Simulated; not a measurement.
All numbers below come from DFT PBE, scalar-relativistic, plane waves, PAW. Cutoff 420 eV, Γ-centred meshes of about 0.25 Å⁻¹ or finer for metals and 0.3 Å⁻¹ for insulators (2π included), Gaussian smearing. No spin polarisation.

All energies are static (0 K, no zero-point motion).

Two forms of Al₃BP₄ were relaxed alike.

1.

```yaml
crystal:
  lattice:
    - [7.43129, 0.00000, 0.00000]
    - [0.00000, 6.43303, 0.00000]
    - [0.00000, 0.00000, 6.11944]
  atoms:
    - { symbol: Al, position: [0.50000, 0.84648, 0.99766] }
    - { symbol: Al, position: [0.74751, 0.67278, 0.49896] }
    - { symbol: Al, position: [0.25249, 0.67278, 0.49896] }
    - { symbol: Al, position: [0.00000, 0.15352, 0.49766] }
    - { symbol: Al, position: [0.24751, 0.32722, 0.99896] }
    - { symbol: Al, position: [0.75249, 0.32722, 0.99896] }
    - { symbol: B, position: [0.00000, 0.82881, 0.99839] }
    - { symbol: B, position: [0.50000, 0.17120, 0.49839] }
    - { symbol: P, position: [0.00000, 0.82135, 0.32782] }
    - { symbol: P, position: [0.22102, 0.68077, 0.88772] }
    - { symbol: P, position: [0.77898, 0.68077, 0.88772] }
    - { symbol: P, position: [0.50000, 0.87863, 0.38775] }
    - { symbol: P, position: [0.50000, 0.17865, 0.82783] }
    - { symbol: P, position: [0.72102, 0.31923, 0.38772] }
    - { symbol: P, position: [0.27898, 0.31923, 0.38772] }
    - { symbol: P, position: [0.00000, 0.12137, 0.88775] }
```

2.

```yaml
crystal:
  lattice:
    - [-2.64161, 2.64161, 5.23724]
    - [2.64161, -2.64161, 5.23724]
    - [2.64161, 2.64161, -5.23724]
  atoms:
    - { symbol: Al, position: [0.25000, 0.75000, 0.50000] }
    - { symbol: Al, position: [0.75000, 0.25000, 0.50000] }
    - { symbol: Al, position: [0.50000, 0.50000, 0.00000] }
    - { symbol: B, position: [0.00000, 0.00000, 0.00000] }
    - { symbol: P, position: [0.10478, 0.10478, 0.43745] }
    - { symbol: P, position: [0.66732, 0.66732, 0.56255] }
    - { symbol: P, position: [0.33268, 0.89522, 0.00000] }
    - { symbol: P, position: [0.89522, 0.33268, 0.00000] }
```

Question: Which is lower in energy, and by how much?

Answer: Cell 1 is lower, by 8 meV/atom. Cell 1 has Al and B ordered on wurtzite sites, space group Pmn2_1 (No. 31), 18.3 Å³/atom and a gap of 1.30 eV on its mesh; cell 2 has Al and B ordered on zinc blende sites, space group I-42m (No. 121), 18.3 Å³/atom and a gap of 1.14 eV. In cell 1, Al on a site of symmetry m has 4 P at 2.38–2.43 Å; around B lie 4 P at 2.00–2.02 Å; around P on a site of symmetry m lie 1 B at 2.02 Å and 3 Al at 2.35–2.38 Å; 3 more sites not described. In cell 2, Al on a site of symmetry -4 is surrounded by 4 P at 2.36 Å; B has 4 P at 2.02 Å; P is surrounded by 1 B at 2.02 Å and 3 Al at 2.36–2.42 Å; 1 more site not described. Both come from trial cells of a structure search.

Kohn–Sham gaps at this level usually fall short of measured ones. With atoms moved at random, cell 1 and cell 2 came back.

Wall times, where recorded: PBE cell relaxation (2 runs, 8 to 16 atoms), 32 to 83 s each on one thread; PBE phonon run, 6.2 min on 3 threads. They ran on Intel Xeon 6975P-C (Granite Rapids). Launch command of the longest: `dft run input.yaml --threads 3 --pin off --max-ram 7680MiB --backend cpu --events-out ev --progress --plain --runs-dir out`. The times give a sense of scale, and aren't a controlled comparison. The hosts were shared, and the program was a development build.
